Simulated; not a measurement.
Method: DFT PBE, scalar-relativistic, plane waves, PAW. All cells share a 420 eV cutoff and Γ-centred k meshes spaced about 0.3 Å⁻¹ or finer (0.25 for metals, 2π included). No spin polarisation.

All energies are static (0 K, no zero-point motion).

Two relaxed structures of SiB5C:

1.

```cif
data_structure
_symmetry_space_group_name_H-M 'C2/m'
_symmetry_Int_Tables_number 12
_cell_length_a 8.5543
_cell_length_b 6.1098
_cell_length_c 5.2710
_cell_angle_alpha 90.000
_cell_angle_beta 115.832
_cell_angle_gamma 90.000
_cell_volume 247.96
loop_
_atom_site_label
_atom_site_type_symbol
_atom_site_symmetry_multiplicity
_atom_site_Wyckoff_symbol
_atom_site_fract_x
_atom_site_fract_y
_atom_site_fract_z
_atom_site_occupancy
Si1 Si 4 i 0.89713 0.50000 0.58856 1
B1 B 8 j 0.66875 0.65433 0.98413 1
B2 B 4 i 0.51353 0.50000 0.67542 1
B3 B 8 j 0.94535 0.77157 0.81430 1
C1 C 4 i 0.67762 0.50000 0.26750 1
```

2.

```cif
data_structure
_symmetry_space_group_name_H-M 'C2/m'
_symmetry_Int_Tables_number 12
_cell_length_a 9.0825
_cell_length_b 5.7208
_cell_length_c 5.9509
_cell_angle_alpha 90.000
_cell_angle_beta 124.635
_cell_angle_gamma 90.000
_cell_volume 254.41
loop_
_atom_site_label
_atom_site_type_symbol
_atom_site_symmetry_multiplicity
_atom_site_Wyckoff_symbol
_atom_site_fract_x
_atom_site_fract_y
_atom_site_fract_z
_atom_site_occupancy
Si1 Si 4 i 0.99768 0.00000 0.68251 1
B1 B 8 j 0.18063 0.83033 0.02789 1
B2 B 4 i 0.72545 0.50000 0.32198 1
B3 B 8 j 0.92847 0.27398 0.81754 1
C1 C 4 i 0.86512 0.50000 0.63890 1
```

Task: Which form is favoured at zero pressure, and by what margin per atom?

Result: Cell 1 is lower, by 139 meV/atom. Cell 1 has space group C2/m (No. 12), 8.9 Å³/atom and a gap of 2.47 eV on its mesh; cell 2 has space group C2/m (No. 12), 9.1 Å³/atom and no gap. Counting B or Si atoms around C (for each partner element, those within 1.25 times its shortest distance or 1.15 times the sum of covalent radii, where it is the nearest in units of that sum or under 1.3), cell 1 has C 6 and cell 2 has C 3. Cell 1 holds Si–Si pairs (shortest 2.32 Å) and B–B bonds in all directions (shortest 1.76 Å); cell 2 holds Si–Si pairs (shortest 2.20 Å) and B–B nets (shortest 1.74 Å). Both come from trial cells of a structure search.

Kohn–Sham gaps at this level usually fall short of measured ones. Trial moments fell under 0.15 μB along the way in C2/m; another start might hold them. With atoms moved at random, cell 1 came back. Cell 2 had no clear such test and can be a saddle point.

Wall times, where recorded: PBE single point (2 runs, 14 atoms), 54 to 59 s each on one thread; PBE cell relaxation (2 runs, 14 atoms), 60 s to 5 min each on one thread; PBE phonon run, 9.2 min on 3 threads. They ran on Intel Xeon at 2.5 GHz (Skylake/Cascade Lake). Launch command of the longest: `dft run input.yaml --threads 3 --pin off --max-ram 7680MiB --backend cpu --events-out ev --progress --plain --runs-dir out`. Each time covers all that its run computed. The hosts were shared, and the program was a development build.
